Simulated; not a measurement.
# Relaxing platinum (omega (AlB2-type))

Level of theory: DFT, PBEsol, plane waves (420 eV) with PAW, scalar-relativistic. The PAW files were generated under PBE, with cores re-solved for the functional.

k-point mesh 8×8×12, Fermi-Dirac smearing 0.1 eV, no spin polarisation. Cell and atoms relax.

Starting structure:

```xyz
3
Lattice="4.4020 0.0000 0.0000 -2.2010 3.8123 0.0000 0.0000 0.0000 2.6984" Properties=species:S:1:pos:R:3 pbc="T T T"
Pt    0.0000    0.0000    0.0000
Pt    0.0000    2.5415    1.3492
Pt    2.2010    1.2708    1.3492
```

Problem. The pressure at the start is 6.2 GPa. By how much does the volume change?

Solution. From 15.09 to 15.41 Å³ per atom, 2.1 %. The final cell has a = 4.473 Å, c = 2.667 Å (c/a = 0.596).

Problem. How much energy does the relaxation gain?

Solution. 15.3 meV per atom.

Timing: the PBEsol relaxation behind this (3 atoms in its input) took 13 s of wall time on 2 threads (processor not recorded). The program was a development build.
